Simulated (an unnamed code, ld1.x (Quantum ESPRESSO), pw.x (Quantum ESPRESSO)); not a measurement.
**pw.x on bcc Ir: one setting changed**

Potential: norm-conserving Troullier–Martins (Kleinman–Bylander form), ld1.x (Quantum ESPRESSO) 7.5, PBEsol; core [Xe] 4f14, reference 5d7 6s2 6p0; waves: 6p (bound, empty): rc 3.55 bohr; 5d (bound): rc 1.50 bohr; 5f channel at 0.2 Ry: rc 3.55 bohr; 6s (bound): rc 2.25 bohr; local part: the s channel; core correction: a·sin(br)/r model core inside 1.05 bohr.

The reference run (k-mesh 15³, cutoffs 85/340 Ry, Fermi–Dirac 0.01 Ry, mixing_beta 0.4, conv_thr 1e-9, no spin) gives 2.95 GPa at 14.576 Å³/atom, where all-electron LAPW gives 0.36 GPa. This run, with its own iteration cap, changes degauss to 1e-05, a wrong or extreme entry chosen on purpose.

```
&control
  calculation='scf', prefix='x', pseudo_dir='./', outdir='./tmp', tstress=.true., disk_io='none'
/
&system
  ibrav=0, nat=1, ntyp=1, ecutwfc=85, ecutrho=340, nbnd=12,
  occupations='smearing', smearing='fd', degauss=1e-05
/
&electrons
  conv_thr=1e-09, mixing_beta=0.4, electron_maxstep=70
/
ATOMIC_SPECIES
Ir 1.0 Ir.UPF
CELL_PARAMETERS angstrom
  -1.53883760 1.53883760 1.53883760
  1.53883760 -1.53883760 1.53883760
  1.53883760 1.53883760 -1.53883760
ATOMIC_POSITIONS crystal
Ir 0.0000 0.0000 0.0000
K_POINTS automatic
15 15 15 0 0 0
```

```bash
pw.x < Ir.scf.in > Ir.scf.out
```

Question: How does the run end?

Answer: It converges in 7 iterations; the free energy moves by +75.4 meV/atom and the pressure by -1.08 GPa. With next to no smearing the run approaches the zero-width result on this mesh, which converges more slowly with k-points.

```
Message from routine setup:
     using ibrav=0 with symmetry is DISCOURAGED, use correct ibrav instead
     lattice parameter (alat)  =       5.0368  a.u.
     unit-cell volume          =      98.3637 (a.u.)^3
     number of electrons       =         9.00
     number of Kohn-Sham states=           12
     kinetic-energy cutoff     =      85.0000  Ry
     charge density cutoff     =     340.0000  Ry
     scf convergence threshold =      1.0E-09
     Exchange-correlation= PBESOL
     number of k points=   120  Fermi-Dirac smearing, width (Ry)=  0.0000
     iteration #  1     ecut=    85.00 Ry     beta= 0.40
     total energy              =     -65.88364612 Ry
     estimated scf accuracy    <       0.00881922 Ry
     iteration #  2     ecut=    85.00 Ry     beta= 0.40
     total energy              =     -65.88429114 Ry
     estimated scf accuracy    <       0.00076564 Ry
     iteration #  3     ecut=    85.00 Ry     beta= 0.40
     total energy              =     -65.88439853 Ry
     estimated scf accuracy    <       0.00005702 Ry
     iteration #  4     ecut=    85.00 Ry     beta= 0.40
     total energy              =     -65.88440058 Ry
     estimated scf accuracy    <       0.00000042 Ry
     iteration #  5     ecut=    85.00 Ry     beta= 0.40
     total energy              =     -65.88440065 Ry
     estimated scf accuracy    <       0.00000009 Ry
     iteration #  6     ecut=    85.00 Ry     beta= 0.40
     total energy              =     -65.88440066 Ry
     estimated scf accuracy    <          1.8E-09 Ry
     iteration #  7     ecut=    85.00 Ry     beta= 0.40
     the Fermi energy is    18.4186 ev
!    total energy              =     -65.88440066 Ry
     estimated scf accuracy    <          3.9E-11 Ry
     smearing contrib. (-TS)   =      -0.00000006 Ry
     The total energy is F=E-TS. E is the sum of the following terms:
     one-electron contribution =      18.18342215 Ry
     hartree contribution      =       2.10290303 Ry
     xc contribution           =     -35.48644566 Ry
     ewald contribution        =     -50.68428011 Ry
     convergence has been achieved in   7 iterations
          total   stress  (Ry/bohr**3)                   (kbar)     P=       18.70
     Message from routine punch:
     Nothing written, as per user request (disk_io='none')
```

The run took about 16 s on one core of a shared host (Neoverse-V2, 32 threads, 247 GiB, load 11).
